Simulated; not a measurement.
The system is CrN.

```xyz
2
Lattice="2.6065 0.0000 0.0000 0.0000 2.6065 0.0000 0.0000 0.0000 2.6065" Properties=species:S:1:pos:R:3 pbc="T T T"
Cr    0.0000    0.0000    0.0000
N     1.3032    1.3032    1.3032
```

The cell comes from a database or a generator and needn't be the stable form of this composition.

Base run:

```yaml
Program: an electronic-structure code
Functional: PBE
Potentials_or_basis: built-in PAW
Cutoff: "420 eV (not typed: the program's choice for these potentials)"
k_mesh: 9 × 9 × 9
Occupations: fermi-dirac, width 0.05 eV
Spin: collinear spin, ferromagnetic start
Starting_moments: "[3.8, 0.0] μB"
Fixed_moment: 3.8 μB
```

Its results: pressure 25.4 GPa; site moments Cr +3.04; N +0.24 μB.

Q: After a change of settings the same cell gave: pressure 90.5 GPa; site moments Cr +3.71; N +1.43 μB. Which change was it?
A. fixed moment from 3.8 μB to 2.2 μB; moments at the start from [3.8, 0.0] to [2.2, 0.0]
B. fixed moment from 3.8 μB to 6 μB; moments at the start from [3.8, 0.0] to [6.0, 0.0]
C. fixed moment from 3.8 μB to 3 μB; moments at the start from [3.8, 0.0] to [3.0, 0.0]
D. fixed moment from 3.8 μB to 0.8 μB; moments at the start from [3.8, 0.0] to [0.8, 0.0]

A: B.

Caveats: the total moment is fixed, so each spin has its own Fermi level; a cell with one magnetic atom can't hold antiferromagnetic order, which such compounds often take; the thresholds are loose for stress; the pressure on the cell as given is tens of GPa (some runs).

Cost: 7 timed runs behind this (PBE single point; inputs of 2 atoms) needed 1.4 to 1.9 s of wall time each (median 1.6 s), on 2 threads of Arm Neoverse N1. Launch command: `dft run input.yaml --threads 2 --pin off --max-ram 5632MiB --backend cpu --events-out ev --progress --plain --runs-dir out`. The hosts were shared, and the program was a development build.
